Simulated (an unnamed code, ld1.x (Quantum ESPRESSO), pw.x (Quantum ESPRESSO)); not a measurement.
## What a changed setting does to a pw.x run (sc Ca)

Potential: PAW, ld1.x (Quantum ESPRESSO) 7.5, PBE; core [Ne], reference 3s2 3p6 3d0 4s2 4p0; waves: 3s (bound): rcut 2.00, rcutus 2.35 bohr; 4s (bound): rcut 2.00, rcutus 2.35 bohr; 3p (bound): rcut 1.75, rcutus 1.85 bohr; 4p (bound, empty): rcut 1.75, rcutus 1.85 bohr; 3d (bound, empty): rcut 2.45, rcutus 3.25 bohr; 3d channel at 1.1 Ry: rcut 2.45, rcutus 3.25 bohr; local part: all-electron potential smoothed inside 1.45 bohr (lloc = -2); core correction: none; augmentation: BESSEL, radius 1.75 bohr.

The reference run (k-mesh 9³, cutoffs 50/400 Ry, Fermi–Dirac 0.01 Ry, mixing_beta 0.4, conv_thr 1e-9, no spin) gives -0.05 GPa at 44.292 Å³/atom, where all-electron LAPW gives -0.01 GPa. This run, with its own iteration cap, changes k-mesh points per axis to 1, a wrong or extreme entry chosen on purpose.

```
&control
  calculation='scf', prefix='x', pseudo_dir='./', outdir='./tmp', tstress=.true., disk_io='none'
/
&system
  ibrav=0, nat=1, ntyp=1, ecutwfc=50, ecutrho=400, nbnd=12,
  occupations='smearing', smearing='fd', degauss=0.01
/
&electrons
  conv_thr=1e-09, mixing_beta=0.4, electron_maxstep=70
/
ATOMIC_SPECIES
Ca 1.0 Ca.UPF
CELL_PARAMETERS angstrom
  3.53814068 0.00000000 0.00000000
  0.00000000 3.53814068 0.00000000
  0.00000000 0.00000000 3.53814068
ATOMIC_POSITIONS crystal
Ca 0.0000 0.0000 0.0000
K_POINTS automatic
1 1 1 0 0 0
```

```bash
pw.x < Ca.scf.in > Ca.scf.out
```

Problem. How does the run end?

Solution. It converges in 22 iterations; the free energy moves by -4.71 eV/atom and the pressure by -4.43 GPa. The result is not a property of the crystal.

```
Message from routine setup:
     using ibrav=0 with symmetry is DISCOURAGED, use correct ibrav instead
     lattice parameter (alat)  =       6.6861  a.u.
     unit-cell volume          =     298.8972 (a.u.)^3
     number of electrons       =        10.00
     number of Kohn-Sham states=           12
     kinetic-energy cutoff     =      50.0000  Ry
     charge density cutoff     =     400.0000  Ry
     scf convergence threshold =      1.0E-09
     Exchange-correlation= SLA  PW   PBX  PBC
     number of k points=     1  Fermi-Dirac smearing, width (Ry)=  0.0100
     iteration #  1     ecut=    50.00 Ry     beta= 0.40
     total energy              =    -133.83891097 Ry
     estimated scf accuracy    <       0.00558400 Ry
     iteration #  2     ecut=    50.00 Ry     beta= 0.40
     total energy              =    -133.83991625 Ry
     estimated scf accuracy    <       0.00120851 Ry
     iteration #  3     ecut=    50.00 Ry     beta= 0.40
     total energy              =    -133.84029841 Ry
     estimated scf accuracy    <       0.00023397 Ry
     iteration #  4     ecut=    50.00 Ry     beta= 0.40
     total energy              =    -133.84042188 Ry
     estimated scf accuracy    <       0.00005584 Ry
     iteration #  5     ecut=    50.00 Ry     beta= 0.40
     total energy              =    -133.84042355 Ry
     estimated scf accuracy    <       0.00005014 Ry
     iteration #  6     ecut=    50.00 Ry     beta= 0.40
     total energy              =    -133.84042229 Ry
     estimated scf accuracy    <       0.00003797 Ry
     [... 10 iterations left out ...]
     iteration # 17     ecut=    50.00 Ry     beta= 0.40
     total energy              =    -133.84042366 Ry
     estimated scf accuracy    <       0.00000027 Ry
     iteration # 18     ecut=    50.00 Ry     beta= 0.40
     total energy              =    -133.84042369 Ry
     estimated scf accuracy    <          1.9E-09 Ry
     iteration # 19     ecut=    50.00 Ry     beta= 0.40
     total energy              =    -133.84042369 Ry
     estimated scf accuracy    <          3.7E-09 Ry
     iteration # 20     ecut=    50.00 Ry     beta= 0.40
     total energy              =    -133.84042369 Ry
     estimated scf accuracy    <          3.7E-09 Ry
     iteration # 21     ecut=    50.00 Ry     beta= 0.40
     total energy              =    -133.84042369 Ry
     estimated scf accuracy    <          1.8E-09 Ry
     iteration # 22     ecut=    50.00 Ry     beta= 0.40
     the Fermi energy is     2.8423 ev
!    total energy              =    -133.84042369 Ry
     estimated scf accuracy    <          4.3E-10 Ry
     smearing contrib. (-TS)   =      -0.00000008 Ry
     The total energy is F=E-TS. E is the sum of the following terms:
     one-electron contribution =     -39.98762696 Ry
     hartree contribution      =      21.47134438 Ry
     xc contribution           =     -10.14668936 Ry
     ewald contribution        =     -42.43565484 Ry
     one-center paw contrib.   =     -62.74179684 Ry
     convergence has been achieved in  22 iterations
          total   stress  (Ry/bohr**3)                   (kbar)     P=      -44.78
     Message from routine punch:
     Nothing written, as per user request (disk_io='none')
```

The run took about 14 s on one core of a shared host (Neoverse-V1, 32 threads, 247 GiB, load 11).
